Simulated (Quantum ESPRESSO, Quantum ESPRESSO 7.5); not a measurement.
## 2H-MoTe2, 1 layer, rectangular cell, stepped through strain along the second axis

Aim: how the results for 2H-MoTe2, 1 layer, rectangular cell change with strain along the second axis.

Calculated with Quantum ESPRESSO 7.5; plane-wave DFT, PBE, GBRV ultrasoft pseudopotentials.

## 1. The starting structure

The cell holds 6 atoms: 4 Te and 2 Mo. Cell: a = 3.550 Å, b = 6.149 Å, c = 18.774 Å, α = 90.0°, β = 90.0°, γ = 90.0°. It derives from MoTe2. Vacuum lies along c.

Set-up: Cell and atoms are first relaxed; each strained cell is then held, the other axis too, and the atoms relax in it. A periodic run with 15 Å of vacuum in the starting cell gives the vacuum levels, and bands follow along a path.

Members -2, -1, 0, 1 and 2 took the same steps and show in the table alone.

## 2. Variable-cell relaxation of the reference

What the set-up leaves free in this member is relaxed.

The input, ref.relax.in:

```
&control
  prefix = 'ref.relax'
  outdir = './out'
  pseudo_dir = './pseudo'
  nstep = 80
  forc_conv_thr = 0.0004
  calculation = 'vc-relax'
  etot_conv_thr = 1e-06
/
&system
  ibrav = 0
  nat = 6
  ntyp = 2
  ecutwfc = 50
  ecutrho = 250
  occupations = 'smearing'
  smearing = 'fd'
  degauss = 0.004
/
&electrons
  conv_thr = 1e-09
  mixing_beta = 0.4
  electron_maxstep = 120
  mixing_mode = 'plain'
/
&ions
/
&cell
  cell_dofree = '2Dxy'
  press_conv_thr = 0.3
/
ATOMIC_SPECIES
  Te  127.6000  te_pbe_v1.uspp.F.UPF
  Mo  95.9500  mo_pbe_v1.uspp.F.UPF
CELL_PARAMETERS angstrom
  3.55000000000000 0.00000000000000 0.00000000000000
  0.00000000000000 6.14878036686951 0.00000000000000
  0.00000000000000 0.00000000000000 18.77410263064833
ATOMIC_POSITIONS crystal
  Te  0.999999999900 0.333333333300 0.399486470675
  Te  0.500000000000 0.833333333300 0.399486470675
  Mo  0.000000000000 0.000000000000 0.500000000000
  Mo  0.500000000000 0.500000000000 0.500000000000
  Te  0.999999999900 0.333333333300 0.600513529325
  Te  0.500000000000 0.833333333300 0.600513529325
K_POINTS automatic
  8 6 1 0 0 0
```

Started as:

```
OMP_NUM_THREADS=1 mpirun -n 4 pw.x -nk 2 -in ref.relax.in > ref.relax.out
```

What it wrote:

```text
Program PWSCF v.7.5 starts
[citation notice left out]

     Parallel version (MPI & OpenMP), running on       4 processor cores
     Number of MPI processes:                 4
     Threads/MPI process:                     1

     MPI processes distributed on     1 nodes
[...]
Current dimensions of program PWSCF are:
     Max number of different atomic species (ntypx) = 10
     Max number of k-points (npk) =  40000
     Max angular momentum in pseudopotentials (lmaxx) =  4
     Found identity + ( -0.5000 -0.5000  0.0000) symmetry
     This is a supercell, fractional translations are disabled
     Message from routine setup:
     using ibrav=0 with symmetry is DISCOURAGED, use correct ibrav instead

     K-points division:     npool     =       2
     R & G space division:  proc/nbgrp/npool/nimage =       2
     Subspace diagonalization in iterative solution of the eigenvalue problem:
     a serial algorithm will be used

     Parallelization info
     --------------------
     sticks:   dense  smooth     PW     G-vecs:    dense   smooth      PW
     Min         773     617    182                92241    65927   10256
     Max         774     618    183                92244    65938   10261
     Sum        1547    1235    365               184485   131865   20517

     Using Slab Decomposition

     bravais-lattice index     =            0
     lattice parameter (alat)  =       6.7085  a.u.
     unit-cell volume          =    2765.4966 (a.u.)^3
     number of atoms/cell      =            6
     number of atomic types    =            2
     number of electrons       =        52.00
     number of Kohn-Sham states=           31
     kinetic-energy cutoff     =      50.0000  Ry
     charge density cutoff     =     250.0000  Ry
     scf convergence threshold =      1.0E-09
     mixing beta               =       0.4000
     number of iterations used =            8  plain     mixing
     energy convergence thresh.=      1.0E-06
     force convergence thresh. =      4.0E-04
     press convergence thresh. =      3.0E-01
     Exchange-correlation= SLA  PW   PBE  PBE
                           (   1   4   3   4   0   0   0)
     nstep                     =           80

     celldm(1)=   6.708528  celldm(2)=   0.000000  celldm(3)=   0.000000
     celldm(4)=   0.000000  celldm(5)=   0.000000  celldm(6)=   0.000000

     crystal axes: (cart. coord. in units of alat)
               a(1) = (   1.000000   0.000000   0.000000 )
               a(2) = (   0.000000   1.732051   0.000000 )
               a(3) = (   0.000000   0.000000   5.288480 )

     reciprocal axes: (cart. coord. in units 2 pi/alat)
               b(1) = (  1.000000  0.000000  0.000000 )
               b(2) = (  0.000000  0.577350  0.000000 )
               b(3) = (  0.000000  0.000000  0.189090 )

     PseudoPot. # 1 for Te read from file:
     ./pseudo/te_pbe_v1.uspp.F.UPF
     Pseudo is Ultrasoft + core correction, Zval =  6.0
     Generated by new atomic code, or converted to UPF format
     Using radial grid of  891 points,  5 beta functions with:
                l(1) =   0
                l(2) =   0
                l(3) =   1
                l(4) =   1
                l(5) =   2
     Q(r) pseudized with  6 coefficients,  rinner =    1.800   1.800   1.800
                                                       1.800   1.800

     PseudoPot. # 2 for Mo read from file:
     ./pseudo/mo_pbe_v1.uspp.F.UPF
     Pseudo is Ultrasoft + core correction, Zval = 14.0
     Generated by new atomic code, or converted to UPF format
     Using radial grid of  889 points,  6 beta functions with:
                l(1) =   0
                l(2) =   0
                l(3) =   1
                l(4) =   1
                l(5) =   2
                l(6) =   2
     Q(r) pseudized with  6 coefficients,  rinner =    1.000   1.000   1.000
                                                       1.000   1.000

     atomic species   valence    mass     pseudopotential
     Te                6.00   127.60000     Te( 1.00)
     Mo               14.00    95.95000     Mo( 1.00)

      4 Sym. Ops. (no inversion) found

   Cartesian axes

     site n.     atom                  positions (alat units)
         1        Te     tau(   1) = (   1.0000000   0.5773503   2.1126761  )
         2        Te     tau(   2) = (   0.5000000   1.4433757   2.1126761  )
         3        Mo     tau(   3) = (   0.0000000   0.0000000   2.6442398  )
         4        Mo     tau(   4) = (   0.5000000   0.8660254   2.6442398  )
         5        Te     tau(   5) = (   1.0000000   0.5773503   3.1758036  )
         6        Te     tau(   6) = (   0.5000000   1.4433757   3.1758036  )

     number of k points=    20  Fermi-Dirac smearing, width (Ry)=  0.0040
                       cart. coord. in units 2pi/alat
        k(    1) = (   0.0000000   0.0000000   0.0000000), wk =   0.0416667
        k(    2) = (   0.0000000   0.0962250   0.0000000), wk =   0.0833333
        k(    3) = (   0.0000000   0.1924501   0.0000000), wk =   0.0833333
        k(    4) = (   0.0000000  -0.2886751   0.0000000), wk =   0.0416667
        k(    5) = (   0.1250000   0.0000000   0.0000000), wk =   0.0833333
        k(    6) = (   0.1250000   0.0962250   0.0000000), wk =   0.1666667
        k(    7) = (   0.1250000   0.1924501   0.0000000), wk =   0.1666667
        k(    8) = (   0.1250000  -0.2886751   0.0000000), wk =   0.0833333
        k(    9) = (   0.2500000   0.0000000   0.0000000), wk =   0.0833333
        k(   10) = (   0.2500000   0.0962250   0.0000000), wk =   0.1666667
[...]
k(   20) = (  -0.5000000  -0.2886751   0.0000000), wk =   0.0416667

     Dense  grid:   184485 G-vectors     FFT dimensions: (  36,  60, 180)

     Smooth grid:   131865 G-vectors     FFT dimensions: (  32,  54, 160)

     Estimated max dynamical RAM per process >     255.24 MB

     Estimated total dynamical RAM >     975.90 MB

     Initial potential from superposition of free atoms

     starting charge      51.9970, renormalised to      52.0000

     negative rho (up, down):  4.271E-03 0.000E+00
     Starting wfcs are   42 randomized atomic wfcs

     total cpu time spent up to now is        2.3 secs

     per-process dynamical memory:   114.1 Mb

     Self-consistent Calculation

     iteration #  1     ecut=    50.00 Ry     beta= 0.40
     Davidson diagonalization with overlap
     ethr =  1.00E-02,  avg # of iterations =  2.0

     negative rho (up, down):  4.421E-03 0.000E+00

     total cpu time spent up to now is        6.3 secs

     total energy              =    -384.18455759 Ry
[...]
ethr =  1.00E-06,  avg # of iterations =  6.0

     negative rho (up, down):  4.251E-03 0.000E+00

     total cpu time spent up to now is      144.8 secs

     total energy              =    -384.77627868 Ry
     estimated scf accuracy    <       0.00043799 Ry

[...]
iteration # 12     ecut=    50.00 Ry     beta= 0.40
[...]
negative rho (up, down):  4.244E-03 0.000E+00

[...]
End of self-consistent calculation

[...]
the Fermi energy is     1.1790 ev

!    total energy              =    -384.77644985 Ry
     estimated scf accuracy    <          2.9E-10 Ry
     smearing contrib. (-TS)   =      -0.00000069 Ry
     internal energy E=F+TS    =    -384.77644917 Ry

     The total energy is F=E-TS. E is the sum of the following terms:
     one-electron contribution =   -1535.81903122 Ry
     hartree contribution      =     771.16270808 Ry
     xc contribution           =     -96.49632256 Ry
     ewald contribution        =     476.37619654 Ry

     convergence has been achieved in  12 iterations

     negative rho (up, down):  4.244E-03 0.000E+00

     Forces acting on atoms (cartesian axes, Ry/au):

     atom    1 type  1   force =     0.00000000   -0.00000023    0.01506198
     atom    2 type  1   force =     0.00000000   -0.00000089    0.01506180
     atom    3 type  2   force =     0.00000000    0.00000114    0.00000000
     atom    4 type  2   force =     0.00000000    0.00000110    0.00000000
     atom    5 type  1   force =     0.00000000   -0.00000023   -0.01506198
     atom    6 type  1   force =     0.00000000   -0.00000089   -0.01506180

     Total force =     0.030124     Total SCF correction =     0.000033

     Computing stress (Cartesian axis) and pressure

     negative rho (up, down):  4.244E-03 0.000E+00
          total   stress  (Ry/bohr**3)                   (kbar)     P=       -4.09
  -0.00000338   0.00000000   0.00000000           -0.50        0.00        0.00
   0.00000000  -0.00000333   0.00000000            0.00       -0.49        0.00
   0.00000000   0.00000000  -0.00007664            0.00        0.00      -11.27

     Energy error            =      2.9E-03 Ry
     Gradient error          =      1.5E-02 Ry/Bohr
     Cell gradient error     =      5.0E-01 kbar

     number of scf cycles    =   3
     number of bfgs steps    =   2

     enthalpy           old  =    -384.7735678224 Ry
     enthalpy           new  =    -384.7764498546 Ry

     CASE: enthalpy          _new < enthalpy          _old

     new trust radius        =       0.0535015614 bohr
     new conv_thr            =       0.0000000004 Ry

     new unit-cell volume =   2751.20493 a.u.^3 (   407.68651 Ang^3 )
     density =      2.86052 g/cm^3

CELL_PARAMETERS (angstrom)
   3.540803976   0.000000000   0.000000000
   0.000000000   6.132891309   0.000000000
   0.000000000   0.000000000  18.774102631

ATOMIC_POSITIONS (crystal)
Te               0.9999999999        0.3333337887        0.4029137991
Te               0.5000000000        0.8333334633        0.4029137592
Mo               0.0000000000       -0.0000005820        0.5000000000
Mo               0.5000000000        0.4999994112        0.5000000000
Te               0.9999999999        0.3333337887        0.5970862009
Te               0.5000000000        0.8333334633        0.5970862408

[...]
NEW-OLD atomic charge density approx. for the potential
     New effective cutoffs (rho, wfc):  251.22   50.26

     negative rho (up, down):  4.259E-03 0.000E+00

     total cpu time spent up to now is      192.0 secs

     per-process dynamical memory:   120.1 Mb

[...]
!    total energy              =    -384.77810966 Ry
[...]
Total force =     0.001238     Total SCF correction =     0.000022
[...]
number of bfgs steps    =   3
[...]
new trust radius        =       0.0065286621 bohr
[...]
!    total energy              =    -384.77820071 Ry
[...]
Total force =     0.000788     Total SCF correction =     0.000002
[...]
number of bfgs steps    =   4
[...]
WARNING: bfgs curvature condition failed, Theta= 0.881
     new trust radius        =       0.0071815223 bohr
[...]
!    total energy              =    -384.77829004 Ry
[...]
Total force =     0.000616     Total SCF correction =     0.000003
[...]
number of bfgs steps    =   5
[...]
new trust radius        =       0.0107722734 bohr
[...]
!    total energy              =    -384.77840519 Ry
[...]
Total force =     0.000504     Total SCF correction =     0.000001
[...]
number of bfgs steps    =   6
[...]
new trust radius        =       0.0161583858 bohr
[...]
Self-consistent Calculation

     iteration #  1     ecut=    50.00 Ry     beta= 0.40
     Davidson diagonalization with overlap
     ethr =  1.00E-06,  avg # of iterations =  3.0

     Threshold (ethr) on eigenvalues was too large:
     Diagonalizing with lowered threshold

     Davidson diagonalization with overlap
     ethr =  3.99E-08,  avg # of iterations =  4.0

     negative rho (up, down):  4.399E-03 0.000E+00

     total cpu time spent up to now is      406.3 secs

     total energy              =    -384.77853348 Ry
     estimated scf accuracy    <       0.00000774 Ry

[...]
iteration # 10     ecut=    50.00 Ry     beta= 0.40
[...]
negative rho (up, down):  4.400E-03 0.000E+00

[...]
End of self-consistent calculation

          k = 0.0000 0.0000 0.0000 ( 16451 PWs)   bands (ev):

   -60.2006 -60.1924 -34.3449 -34.3428 -34.3189 -34.2583 -34.2311 -34.2309
   -12.0084 -11.1005 -10.0880  -9.7985  -4.8070  -4.3933  -3.9636  -2.7619
    -1.7079  -1.2101  -1.1072  -1.0719  -1.0717  -0.3125  -0.3124  -0.1866
     0.0860   0.2319   1.9637   2.2555   3.5611   3.5611   3.7349

          k = 0.0000 0.0961 0.0000 ( 16524 PWs)   bands (ev):

   -60.2001 -60.1929 -34.3412 -34.3374 -34.3205 -34.2564 -34.2387 -34.2330
   -11.9151 -11.0347 -10.2802  -9.9196  -4.5145  -4.2898  -3.7203  -2.8058
    -1.6361  -1.3807  -1.2895  -1.0689  -0.9951  -0.4405  -0.3045  -0.2485
     0.0787   0.1356   2.0350   2.1386   3.1732   3.2656   3.5484

          k = 0.0000 0.1922 0.0000 ( 16556 PWs)   bands (ev):

   -60.1986 -60.1944 -34.3368 -34.3248 -34.3167 -34.2598 -34.2515 -34.2380
   -11.6443 -10.8444 -10.7286 -10.2138  -4.0033  -3.8428  -3.1005  -2.9512
    -1.8711  -1.7775  -1.4292  -0.9302  -0.7784  -0.7524  -0.3936  -0.3163
    -0.1248   0.0014   1.9814   2.2658   2.4486   2.6778   3.1156

          k = 0.0000-0.2883 0.0000 ( 16538 PWs)   bands (ev):

   -60.1965 -60.1965 -34.3308 -34.3308 -34.2883 -34.2883 -34.2447 -34.2447
   -11.2269 -11.2269 -10.5536 -10.5536  -3.6481  -3.6481  -2.6382  -2.6382
    -2.3675  -2.3675  -1.1154  -1.1154  -0.6448  -0.6448  -0.4633  -0.4633
    -0.2197  -0.2197   2.0069   2.0069   2.6568   2.6568   2.7138

          k = 0.1248 0.0000 0.0000 ( 16521 PWs)   bands (ev):

   -60.1997 -60.1921 -34.3401 -34.3397 -34.3180 -34.2686 -34.2439 -34.2341
   -11.8518 -10.9902 -10.0116  -9.7384  -4.6216  -4.2206  -3.9238  -2.7096
    -1.9753  -1.4750  -1.4279  -1.0959  -1.0842  -0.9477  -0.5600  -0.2004
     0.0686   0.3392   1.9728   2.3932   2.9816   3.0246   3.2235

          k = 0.1248 0.0961 0.0000 ( 16548 PWs)   bands (ev):

   -60.1992 -60.1926 -34.3386 -34.3335 -34.3195 -34.2661 -34.2510 -34.2358
   -11.7610 -10.9263 -10.1914  -9.8534  -4.3680  -4.1237  -3.6895  -2.7284
    -1.9785  -1.6269  -1.6115  -1.1174  -0.9616  -0.8725  -0.6432  -0.2398
     0.0450   0.2443   1.9946   2.2262   2.7242   2.8045   3.0986

[...]
-10.3030 -10.3030  -9.9318
[key lines of the parts left out:]
total energy              =    -384.77853673 Ry
the Fermi energy is     1.1310 ev
convergence has been achieved in  11 iterations
```

Wall time 11 min (4 MPI ranks of Arm Neoverse V2, shared host); peak memory 1.1 GiB; 44 min of CPU time.

Relaxation path:

| step | energy less that of the first step (eV) | largest force (eV/Å) | volume (Å³) |
| --- | --- | --- | --- |
| 1 | 0.0000 | 0.8337 | 409.80 |
| 2 | -0.0528 | 0.6252 | 408.93 |
| 3 | -0.0920 | 0.3873 | 408.21 |
| 4 | -0.1146 | 0.0159 | 407.69 |
| 5 | -0.1159 | 0.0101 | 408.19 |
| 6 | -0.1171 | 0.0079 | 408.75 |
| 7 | -0.1186 | 0.0065 | 409.59 |
| 8 | -0.1204 | 0.0043 | 410.85 |
| 9 | -0.1219 | 0.0011 | 412.74 |
| 10 | -0.1220 | 0.0001 | 413.62 |
| 11 | -0.1220 | 0.0001 | 413.62 |
| 12 | -0.1222 | 0.0003 | 413.62 |

| cell as run | before | after | change |
| --- | --- | --- | --- |
| a (Å) | 3.550 | 3.566 | +0.5 % |
| b (Å) | 6.149 | 6.177 | +0.5 % |

The atoms that moved most (Å, along periodic axes as changes of fractional coordinates times the final cell, across vacuum about the mean position):

| atom | dx | dy | dz | length |
| --- | --- | --- | --- | --- |
| Te6 | 0.000 | 0.000 | -0.075 | 0.075 |
| Te2 | 0.000 | 0.000 | 0.075 | 0.075 |
| Te5 | 0.000 | 0.000 | -0.075 | 0.075 |
| Te1 | 0.000 | 0.000 | 0.075 | 0.075 |

 The last row is no step: it is a fresh SCF in the final cell with a new plane-wave basis, -0 meV from the row before.

Numbers from this step:

| Quantity | Value |
| --- | --- |
| free energy | -5235.1804 eV |
| Fermi energy | 1.049 eV |

[end of part 1 of 7]

[Logs are printed without paths, hosts, clocks, repeated set-up lines and the standing remarks that a program may print on its own settings, such as how far it seeks lower states.]

[Hosts, paths, dates, database ids (printed as entryN), source tags and the programs' standing remarks are cut or masked in the printed files.]

[Maps of the electrostatic potential energy from the unnamed code leave out the sawtooth potential of an applied field or a dipole correction, so their vacuum need not be flat; planar profiles and work functions include it.]
